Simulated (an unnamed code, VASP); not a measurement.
# One calculation of C, two programs

```
CELL_PARAMETERS angstrom
1.32888 0.00000 0.00000
0.00000 1.68128 0.00000
0.00000 0.00000 2.47767
ATOMIC_POSITIONS crystal
C 0.00000 0.50000 0.00000
```

Alike in both runs: task relaxation of cell and atoms; functional PBE; k mesh 12 × 10 × 8; occupations gaussian, width 0.1 eV; no spin polarisation.

|  | VASP | unnamed code |
| --- | --- | --- |
| version | VASP 6.6.1 | unnamed code |
| potentials or method | VASP PAW PBE potentials, release 64 (C) | scalar-relativistic, plane waves, PAW |
| plane-wave cutoff (eV) | 600 | 420 |
| valence electrons in the cell | 4 | 4 |

|  | VASP | unnamed code | unnamed code less VASP |
| --- | --- | --- | --- |
| gap on the k mesh at the Fermi level, each at its own relaxed structure (eV) | none | none | - |
| relaxed volume (Å³/atom) | 10.35 | 13.33 | +2.978 |
| relaxed cell length with the largest relative difference (Å) | 2.670 | 3.183 | +0.5128 |
| energy change over the relaxation (meV/atom) | -2031 | -2306 | -275.1 |

A gap of «none» marks a metal or a gap that the smearing closes. One of these differences is far larger than is usual between the two programs; its cause wasn't traced.

Caveats: the k mesh is coarse (spacing up to 0.39 Å⁻¹), so the values aren't converged; the volume moved by over 15 % (VASP).

Run times:

- unnamed code: 82 s of wall time on 1 thread of an Intel Xeon at 2.5 GHz (Skylake/Cascade Lake), started by `dft run input.yaml --threads 1 --pin off --max-ram 2560MiB --backend cpu --events-out ev --progress --plain --runs-dir out`.

Each run was timed once on a host shared with other jobs, which can slow it. The unnamed code's time covers its whole relaxation, of 30 steps. The unnamed code was a development build.
